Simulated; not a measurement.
## MgSiH12O6F6 — ²H nuclear quadrupole resonance

Cell: a COD entry, ions relaxed with PBE at fixed cell.

Space group P2_1/c (No. 14); a = 6.7900, b = 9.4953, c = 8.4445 Å, β = 99.84°.

| site | Wyckoff | site symmetry | x | y | z |
| --- | --- | --- | --- | --- | --- |
| Mg | 2a | -1 | 0.0000 | 0.0000 | 0.0000 |
| Si | 2d | -1 | 0.5000 | 0.5000 | 0.0000 |
| H5 | 4e | 1 | 0.2509 | 0.2329 | 0.0315 |
| H9 | 4e | 1 | 0.0397 | 0.9336 | 0.3204 |
| H13 | 4e | 1 | 0.8105 | 0.9703 | 0.2665 |
| H17 | 4e | 1 | 0.2683 | 0.7765 | 0.0257 |
| H21 | 4e | 1 | 0.3663 | 0.8969 | 0.1414 |
| H25 | 4e | 1 | 0.2456 | 0.1715 | 0.2037 |
| O29 | 4e | 1 | 0.9394 | 0.9642 | 0.2298 |
| O33 | 4e | 1 | 0.2579 | 0.8765 | 0.0520 |
| O37 | 4e | 1 | 0.1732 | 0.1733 | 0.0930 |
| F41 | 4e | 1 | 0.4467 | 0.4514 | 0.1842 |
| F45 | 4e | 1 | 0.7179 | 0.4040 | 0.0362 |
| F49 | 4e | 1 | 0.6265 | 0.6459 | 0.0860 |

One atom of each set is listed.

The numbers come from a DFT calculation (r2SCAN, plane waves and PAW, scalar-relativistic, 500 eV cutoff, Γ-centred 3×3×3 k-points, Fermi–Dirac smearing 0.02 eV).

²H: I = 1, Q = 2.858 mb (year-2017 value). Static lattice, zero field.

(1) Predict the zero-field ²H lines of each site.

Answers

(1) For I = 1 the lines are ν± = (3/4)|C_Q|(1 ± η/3) and ν₀ = |C_Q|η/2.

```csv
site,atoms,V_zz (10²¹ V/m²),C_Q (MHz),η,line frequencies (MHz)
H5,4,3.52,0.243,0.14,"0.0166, 0.174, 0.191"
H9,4,3.70,0.256,0.14,"0.0183, 0.182, 0.201"
H13,4,3.62,0.250,0.14,"0.0177, 0.179, 0.197"
H17,4,3.52,0.243,0.14,"0.0172, 0.174, 0.191"
H21,4,3.60,0.248,0.14,"0.0173, 0.178, 0.195"
H25,4,3.59,0.248,0.13,"0.0165, 0.178, 0.194"
```

At H5, H9, H13, H17, H21 and H25 V_zz points along its bond to O (within 1°) in each case.

At this cell the principal stresses reach 5 GPa in size with r2SCAN, which can matter for small gradients. The largest force is 0.5 eV/Å, so the atoms aren't at the calculated equilibrium and relaxing them would move these values. The lattice is static: at room temperature water may turn and average the couplings of its hydrogen. The entry's hydrogen positions were far off; the other atoms hardly move on relaxation.

The run behind this (52 atoms in its input) took 2.8 min on one thread of Arm Neoverse V2. The command was `dft run input.yaml --threads 1 --pin off --max-ram 3072MiB --backend cpu --events-out ev --progress --plain --runs-dir out`. The host was shared with other jobs. The program was a development build.
